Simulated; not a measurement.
All numbers below come from DFT PBE, scalar-relativistic, plane waves, PAW. Settings: cutoff 420 eV, Γ-centred meshes spaced at most about 0.3 Å⁻¹, and about 0.25 Å⁻¹ or finer for metals (2π included), Gaussian smearing. No spin polarisation.

These are static total energies at zero pressure.

Task: Which of these relaxed structures of CdSb2O2 is the lowest in energy?
A.

Space group I4/mmm (No. 139). a = 3.689 Å, b = 3.689 Å, c = 13.780 Å, α = 90.00°, β = 90.00°, γ = 90.00°
```csv
atom,site,symmetry,x,y,z
Cd,2a,4/mmm,0.0000,0.0000,0.0000
Sb,4e,4mm,0.5000,0.5000,0.1538
O,4d,-4m2,0.5000,0.0000,0.2500
```

B.

Space group R-3m:H (No. 166). a = 5.618 Å, b = 5.618 Å, c = 25.605 Å, α = 90.00°, β = 90.00°, γ = 120.00°
```
atom  site  symmetry       x       y       z
  Cd    3a       -3m  0.0000  0.0000  0.0000
  Sb    6c        3m  0.3333  0.6667  0.0157
   O    6c        3m  0.3333  0.6667  0.0877
```

Result: A. The other, B, lies 0.42 eV/atom higher. Both come from invented guesses. The lowest form computed isn't among them: it has space group P4/mbm (No. 127), 22.9 Å³/atom and lies 6 meV/atom below the best shown.

Weakly bound directions are ill-defined at this level, which has no dispersion term (R-3m), and this can change margins and order among such cells. Spin–orbit coupling, which can matter for Sb, is left out. Cells relaxed within their symmetry can be saddle points. Some candidate types were left out of the draw beforehand, so a known form may be missing.
